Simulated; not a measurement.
# Li2MgSiO4 single point

The input, for the program (plane waves, PAW):

```yaml
crystal:
  lattice:
    - [6.495269, 0.025138, 0.072611]
    - [0.019652, 5.057327, 0.005083]
    - [0.056992, 0.004885, 4.858783]
  atoms:
    - { symbol: O, position: [0.718531, 0.595862, 0.427308] }
    - { symbol: O, position: [0.217586, 0.401328, 0.926691] }
    - { symbol: O, position: [0.27524, 0.711133, 0.310699] }
    - { symbol: O, position: [0.776919, 0.286458, 0.816155] }
    - { symbol: Mg, position: [0.001644, 0.187217, 0.998041] }
    - { symbol: Mg, position: [0.505376, 0.814242, 0.505247] }
    - { symbol: O, position: [0.940176, 0.211281, 0.360951] }
    - { symbol: O, position: [0.440088, 0.788256, 0.866828] }
    - { symbol: O, position: [0.560131, 0.159242, 0.425823] }
    - { symbol: O, position: [0.05736, 0.842712, 0.937359] }
    - { symbol: Li, position: [0.494991, 0.188614, 0.987451] }
    - { symbol: Li, position: [0.99797, 0.818186, 0.487935] }
    - { symbol: Li, position: [0.747996, 0.667976, 0.985637] }
    - { symbol: Li, position: [0.249335, 0.327033, 0.485028] }
    - { symbol: Si, position: [0.248778, 0.688248, 0.006878] }
    - { symbol: Si, position: [0.751526, 0.312466, 0.494897] }
kpoints:
  mp_grid: { grid: [3, 4, 4], shift: [0.5, 0.5, 0.0] }
magnetization:
  spin_polarized: false
scf:
  occupations: { method: methfessel_paxton, width: 0.0225 }
  lower_state_search: "off"
  max_iter: 200
hamiltonian:
  pseudopotentials: { kind: paw }
  xc: revpbe
basis:
  ecutwfc: 420
  fft_grid_basis: typed
output:
  forces: true
  stress: true
  eigenvalues: true
  populations: true
  elf: true
  write_potential: true
  volumetric_format: npy
  dos:
    e_range: [-12, 8]
    de: 0.05
    projected: { site_lists: { Li: [Li], Mg: [Mg], O: [O], Si: [Si] } }
checkpoint:
  read: saved_state
```

The run starts from an earlier solution of this cell. 

Output (shortened):

```
Pseudopotentials: kind: paw
Pseudopotential: O, paw, valence charge 6, recommended cutoff 420 eV (normal), O.paw
Pseudopotential: Mg, paw, valence charge 10, recommended cutoff 420 eV (normal), Mg.paw
Pseudopotential: Li, paw, valence charge 3, recommended cutoff 420 eV (normal), Li.paw
Pseudopotential: Si, paw, valence charge 4, recommended cutoff 420 eV (normal), Si.paw
Functional definition: revPBE
  exchange = pbe_x(kappa = kappa, mu = beta*pi^2/3)
  correlation = pbe_c(beta = beta)
Crystal: 16 atoms, lattice volume = 159.581 Å³
Basis set: ecut = 420 eV, 3133 PW (Γ), exchange–correlation on 90×72×72 points (8 copies of the dense FFT grid, shifted against one another)
Bands: 60, of which v1, the nominal top of the filled ones, is band 44 counted from 1 (43 counted from 0)
Symmetry: 1 space group operations
Space group: P1 (ITA 1), of the structure as read, at distance tolerance 5.4e-5 Å
k-points: 24 of 48 (time reversal used)
Initial density: read from a saved state, or passed on in memory by an earlier SCF of this step, an earlier step, the calling program or the single point that the run made first
Functional: x = revpbe(κ = 1.245, μ = 0.2195), c = pbe(β = 0.0667)
Free energy (F): -10513.6883 eV
Harris-Foulkes:  -10513.6883 eV  (|F-HF|=7.66e-8)
Internal energy: -10513.6883 eV  (E = F + TS)
E sigma→0 (E₀):  -10513.6883 eV
Fermi energy:    7.3207 eV
--- Per-component energies (eV) ---
  E_band       = -1082.3860
  E_kinetic    = 1805.0653
  E_local      = -7328.5883  (includes V_loc(G=0)·N_el)
  E_nonlocal   = 497.2419
  E_hartree    = 2674.4283
  E_xc         = -828.8835
  E_vxc        = -1009.7164  (∫ρ·V_xc dr)
  E_paw        = -2983.6372  (= ΣΔE_a)
  E_vpaw       = -395.2571  (= ΣTr[D̂ρ^β])
  E_aug_tail   = 0.0205  (compensation charges beyond the density's cutoff)
  E_ewald      = -4349.1369
  E_core_change = -0.1984  (= ΣΔE_core)
  E_smearing   =  0.0000  (= −TS)
--- Forces (eV/Å), atoms counted from 1 ---
  atom   1  O      1.1456     7.3351    -2.6890
  atom   2  O      1.4172    -5.4148    -2.3787
  atom   3  O     -0.4487    -0.1779     7.7738
  atom   4  O     -1.9912     0.6799     2.9313
  atom   5  Mg     0.1266    -0.0187    -0.2943
  atom   6  Mg    -0.8014     0.1057    -0.7937
  atom   7  O      7.9409    -3.6877    -1.6354
  atom   8  O      6.3036     3.0323    -1.1951
  atom   9  O     -5.5151    -1.6051    -2.5300
  atom  10  O     -5.7293     1.3451    -2.8954
  atom  11  Li     0.1315    -0.0948    -0.0533
  atom  12  Li     0.0664     0.0089    -0.0644
  atom  13  Li     0.0237    -0.2258     0.0227
  atom  14  Li     0.0412     0.3209     0.0181
  atom  15  Si    -0.7479    -0.9501    -0.6377
  atom  16  Si    -1.9630    -0.6531     4.4211
--- Stress (GPa, compression-positive) ---
       41.7233      -2.4905      -3.7319
       -2.4905      44.1457      -0.0280
       -3.7318      -0.0280      37.6430
  P = ⅓ Tr σ = 41.1707 GPa (411.707 kbar)
--- Löwdin populations: 16 sites ---
  site symbol       q [e]
     0      O      7.0882
     1      O      7.0913
     2      O      7.0933
     3      O      7.1084
     4     Mg      8.3475
     5     Mg      8.3484
     6      O      7.0806
     7      O      7.0871
     8      O      7.0819
     9      O      7.0831
    10     Li      2.2398
    11     Li      2.2350
    12     Li      2.2432
    13     Li      2.2420
    14     Si      2.3748
    15     Si      2.3769
  spilling = 0.0100 (of n_electrons = 88.0000)
```

Absolute energies hang on the potentials; compare differences alone.

Origin: a cell with some sites substituted, so it need not be a known compound. Caveats: atoms or cell far from equilibrium; forces of this functional can be a tenth off on these datasets.

The run behind this (16 atoms in its input) took 33 s of wall time on 2 threads (processor not recorded). The program was a development build.
